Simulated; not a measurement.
## Two runs on CsI

The cell was built from the rocksalt type and relaxed in the same program; it needn't be a known or the stable phase. The listed cell was then made from it by scaling, straining or moving an atom.

First run: DFT, PBE, all-electron PAW with datasets made for the crystal, scalar-relativistic.

Command: `dft run input.yaml --threads 1 --pin off --max-ram 2048MiB --backend cpu --events-out ev --progress --plain --runs-dir out` The run took 8 s on 1 thread of Arm Neoverse V2, on a shared host.

```yaml
crystal:
  lattice:
    - [0.0, 3.9568899378, 3.8681946162]
    - [3.9568899378, 0.0, 3.8681946162]
    - [3.9568899378, 3.9568899378, 0.0]
  atoms:
    - { symbol: Cs, position: [0.0, 0.0, 0.0] }
    - { symbol: I, position: [0.5, 0.5, 0.5] }
kpoints:
  mp_grid: { grid: [9, 9, 9] }
scf:
  occupations: { method: fermi_dirac, width: 0.05 }
hamiltonian:
  xc: pbe
  pseudopotentials: { kind: all_electron, datasets: crystal }
output:
  forces: true
  stress: true
  eigenvalues: true
  efg: { contact_densities: true }
```

Result: converged; pressure 0.02 GPa; gap on the k mesh 3.85 eV (the mesh can miss the band edges); 7 SCF iterations.

Spin–orbit coupling is left out, though it moves levels of the heavy atoms by tenths of an eV or more.

The input is then changed:

```diff
@@ -11,4 +11,5 @@
 scf:
   occupations: { method: fermi_dirac, width: 0.05 }
+  mixing: { preconditioner: resta }
 hamiltonian:
   xc: pbe
```

Q: Predict the outcome of the changed run.

A: It converged; energy at zero smearing 0.0 meV/atom from the first run; pressure 0.02 GPa; gap on the k mesh 3.85 eV (the mesh can miss the band edges); 8 SCF iterations.
